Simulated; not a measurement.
# LaSi2 (ThSi2 type): a single-point run

Wanted: a converged single-point run for LaSi2 (ThSi2 type), and a check of what comes out. The structure is shown as the input types it.

Program: an electronic-structure code. Level of theory: DFT r2SCAN, scalar-relativistic, plane waves, PAW. These are calculated values, not measurements.

2 further runs of the same task are left out: 2 that didn't finish.

## (1) The starting structure

It takes space group I4_1/amd (No. 141, tetragonal). The conventional cell has a = 4.368 Å, b = 4.368 Å, c = 13.735 Å, α = 90.00°, β = 90.00°, γ = 90.00°. La (site symmetry -4m2) is surrounded by 12 Si at 3.15 to 3.30 Å. Around Si (site symmetry 2mm) lie 3 Si at 2.34 to 2.44 Å and 6 La at 3.15 to 3.30 Å.

As a file:

```cif
data_structure
_symmetry_space_group_name_H-M 'P 1'
_symmetry_Int_Tables_number 1
_cell_length_a 7.5298
_cell_length_b 7.5298
_cell_length_c 7.5298
_cell_angle_alpha 146.281
_cell_angle_beta 146.281
_cell_angle_gamma 48.429
_cell_volume 131.00
loop_
_atom_site_label
_atom_site_type_symbol
_atom_site_fract_x
_atom_site_fract_y
_atom_site_fract_z
_atom_site_occupancy
La1 La 0.00000 0.00000 0.00000 1
La2 La 0.75000 0.25000 0.50000 1
Si1 Si 0.41493 0.41493 0.00000 1
Si2 Si 0.16493 0.66493 0.50000 1
Si3 Si 0.33507 0.83507 0.50000 1
Si4 Si 0.58507 0.58507 0.00000 1
```

## (2) Running it

The input, input.yaml:

```yaml
crystal:
  lattice:
    - [-2.1838118767, 2.1838118767, 6.8672720221]
    - [2.1838118767, -2.1838118767, 6.8672720221]
    - [2.1838118767, 2.1838118767, -6.8672720221]
  atoms:
    - { symbol: La, position: [0.0, 0.0, 0.0] }
    - { symbol: La, position: [0.75, 0.25, 0.5] }
    - { symbol: Si, position: [0.4149257673, 0.4149257673, 0.0] }
    - { symbol: Si, position: [0.1649257673, 0.6649257673, 0.5] }
    - { symbol: Si, position: [0.3350742327, 0.8350742327, 0.5] }
    - { symbol: Si, position: [0.5850742327, 0.5850742327, 0.0] }
basis:
  ecutwfc: 500
  ecutrho_ratio: 4
kpoints:
  mp_grid: { grid: [10, 10, 10] }
hamiltonian:
  xc: r2scan
scf:
  occupations: { method: methfessel_paxton, width: 1.0 }
  max_iter: 80
output:
  forces: true
  stress: true
```

Command:

```console
$ dft run input.yaml --threads 4 --pin off --max-ram 8192MiB --backend cpu --events-out ev --progress --plain --runs-dir out
```

**Question.** How will this run end, and is anything wrong with its input?

The run converged and reported no error. That alone doesn't make the input a sound one.

Look at the input: scf.occupations.method is methfessel_paxton; scf.occupations.width is 1.0. Occupations are smeared over electronvolts, wider than many features of the bands.

To check: set scf.occupations.method to gaussian and scf.occupations.width to 0.05.

Timing: of two timed runs behind this (inputs of 6 atoms), the shorter took 26 s of wall time and the longer 97 s, on 4 threads of AMD EPYC 7R43 (Zen 3). Among them: r2SCAN single point, 97 s. The hosts were shared with other jobs. The program was a development build.
